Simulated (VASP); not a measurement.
Here is a VASP 6.6.1 calculation.

File POSCAR:

```
LaP
1.0
   -0.3202094839      3.1746223038      3.1746223038
    3.1746223038     -0.3202094839      3.1746223038
    3.1746223038      3.1746223038     -0.3202094839
La P
1 1
Direct
   -0.0115627949     -0.0115627949     -0.0115627949
    0.2615627949      0.2615627949      0.2615627949
```

File INCAR.step1:

```
ALGO = Normal ; EDIFF = 1E-5
ENCUT = 520 ; GGA = PE
ISIF = 2 ; ISMEAR = 0
LASPH = True ; LREAL = False
LWAVE = True ; NBANDS = 15
NELM = 100 ; PREC = Accurate
SIGMA = 0.01
```

File INCAR.step2:

```
ALGO = Normal ; EDIFF = 1E-6
ENCUT = 520 ; GGA = PE
HFSCREEN = 0.2079 ; ISIF = 2
ISMEAR = 0 ; ISTART = 1
LASPH = True ; LCHARG = True
LELF = True ; LHFCALC = True
LREAL = False ; LVHAR = True
LWAVE = False ; NBANDS = 15
NELM = 100 ; PREC = Accurate
PRECFOCK = Normal ; SIGMA = 0.01
```

The input KPOINTS:

```
k-points
0
Gamma
  4 4 4
```

Potentials or basis: VASP PAW PBE potentials, release 64 (La, P).

The run is started by

```sh
$ cat potpaw_PBE.64/La/POTCAR potpaw_PBE.64/P/POTCAR > POTCAR
$ cp INCAR.step1 INCAR
$ mpirun -np 1 vasp_std > vasp.out
$ cp INCAR.step2 INCAR
$ mpirun -np 1 vasp_std > vasp.out
```

**Question.** Predict the band gap on the k mesh.

**Answer.** 2.06 eV, direct.

**Question.** Estimate the pressure.

**Answer.** -1.8 GPa.

Stress tensor (GPa, compression positive):
```
-1.80  0.78  0.78
 0.78 -1.80  0.78
 0.78  0.78 -1.80
```

Caveat: the PAW data sets were made with another functional, which shifts forces and pressure a little; spin-orbit coupling is left out, which moves the levels of the heavy elements. A k mesh can miss the band edges.

Time and hardware: the HSE06 single point behind this (2 atoms in its input) took 8.6 min on one MPI rank of Intel Xeon 6975P-C (Granite Rapids). The host was shared with other jobs.
